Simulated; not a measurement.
The calculation used DFT PBE, scalar-relativistic, plane waves, PAW. All cells share a 420 eV cutoff and Γ-centred k meshes spaced about 0.3 Å⁻¹ or finer (0.25 for metals, 2π included). No spin polarisation.

All energies are static (0 K, no zero-point motion).

Two forms of B₆C were relaxed alike.

1.

```xyz
7
Lattice="2.6498 1.5299 2.7257 -2.6498 1.5299 2.7257 0.0000 -3.0597 2.7257" Properties=species:S:1:pos:R:3 pbc="T T T"
B    -1.2550   -0.7246    4.7523
B     1.2550   -0.7246    4.7523
B     0.0000    1.4491    4.7523
B     0.0000   -1.0554    5.8682
B     0.9140    0.5277    5.8682
B    -0.9140    0.5277    5.8682
C     0.0000    0.0000    7.2422
```

2.

```xyz
7
Lattice="3.7203 -1.8165 0.0000 3.7203 1.8165 0.0000 -3.6497 0.0000 3.8857" Properties=species:S:1:pos:R:3 pbc="T T T"
B    -2.6762    0.0000    3.2993
B     1.6279    0.0000    3.5317
B     3.9528   -0.9277    0.7962
B     3.9528    0.9277    0.7962
B     1.5777   -0.9017    1.9881
B     1.5777    0.9017    1.9881
C     6.2722    0.0000    0.9329
```

Question: Which would you expect to be lower, and how large is the difference?

Answer: They are level within the accuracy (2 meV/atom apart, with cell 1 the lower in these runs). Cell 1 has space group R3m (No. 160), 9.5 Å³/atom and no gap on its mesh; cell 2 has space group Cm (No. 8), 7.5 Å³/atom and no gap. Counting B atoms around C (those within 1.25 times the shortest such distance or 1.15 times the sum of covalent radii, 1.27 where that leaves under three), cell 1 has C 6 and cell 2 has C 5. Cell 1 holds B–B bonds in all directions (shortest 1.70 Å); cell 2 holds B–B nets (shortest 1.69 Å). Even the lower one lies +0.58 eV/atom against the reference forms of the elements (uncorrected), so neither is stable at this level. Both come from trial cells of a structure search, whose lowest cell (P1, 7.1 Å³/atom) lies 214 meV/atom below the lower of the two. The part of the Crystallography Open Database at hand lists B6C in space group No. 63, which no cell shown has.

For metals, differences of a few meV/atom aren't resolved. Trial moments fell under 0.15 μB along the way in R3m and Cm; another start might hold them. With atoms moved at random, cell 1 came back. Cell 2 had no clear such test and can be a saddle point. Some candidate types were left out of the draw beforehand, so a known form may be missing.

Wall time of the runs with 7 atoms in the input, where recorded: PBE single point (4 runs), 33 to 38 s each; PBE cell relaxation (3 runs), 5.2 to 7.4 min each. They ran on one thread of Arm Neoverse N1. Launch command: `dft run input.yaml --threads 1 --pin off --max-ram 2560MiB --backend cpu --events-out ev --progress --plain --runs-dir out`. This isn't a like-for-like benchmark. The hosts were shared, and the program was a development build.
